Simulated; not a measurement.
Cu started on a Ga site next to Cu started on a Ga site in spinel ZnGa2O4, 56 atoms, charge 0 (first site at 0.500, 0.500, 0.500 in fractions of the cell)

All numbers come from an electronic-structure code (PAW, plane waves, no spin–orbit coupling) at the single k point (¼, ¼, ¼) without its symmetry partners. The atoms were relaxed with PBEsol in a fixed cell; other functionals are single points on those atoms unless said otherwise. The valence top and gap of the host come from its small cell on a dense mesh, with the band extrema sought between the mesh points, lined up by the mean potential, PBEsol gap 2.50 eV, r²SCAN gap 3.20 eV.

Cell: a = 8.340 Å, b = 8.340 Å, c = 8.340 Å, α = 90.00°, β = 90.00°, γ = 90.00°.

Nearest atoms after relaxation, from the placed atom (for vacancies from the middle of the vacant sites): O at 1.99 Å, O at 1.99 Å, O at 2.00 Å, O at 2.01 Å, O at 2.01 Å, O at 2.02 Å, Ga at 2.94 Å, Ga at 2.94 Å.

Chemical potentials μ are those of reference phases of the elements at zero temperature by the same functional (the usual solids, diamond for C, grey Sn, and the molecules H2, N2, O2, F2, Cl2, Br2 and S8).

```
functional  E(defect) − E(host) − Σ nμ + q·E_VBM (eV)  monopole (eV)  alignment (eV)  formation energy at E_F = VBM (eV)         moment (μB)              wall time, shared host
    PBEsol                                       8.24           0.00            0.00                                8.24                 2.0  7.4 s on NVIDIA GB200 (relaxation)
    r²SCAN                                       8.03           0.00            0.00                                8.03  2.0 (absolute 3.5)                12 s on NVIDIA GB200
```

r²SCAN one-electron levels near the gap (the ten most localised at most), from the host's valence top:

```csv
level (eV),spin,filling,atoms sharing it,element of the atom with most weight
-0.24,up,1.00,25.6,spread
-0.17,down,1.00,23.6,spread
0.27,up,1.00,9.1,Cu
0.34,up,1.00,9.4,Cu
0.66,up,1.00,6.4,Cu
0.70,down,1.00,6.0,Cu
1.63,up,0.00,3.7,Cu
1.64,down,0.00,4.1,Cu
1.95,down,0.00,3.5,Cu
1.98,down,0.00,3.9,Cu
```

PBEsol tends to spread a hole over several anions where a hybrid would trap it on one, and single points on PBEsol atoms lack that distortion.

All elements are taken at their own reference at once; growth conditions shift these energies, within the limits that competing phases set.

One k point and a cell of this size can leave errors of several tenths of an eV in such numbers.
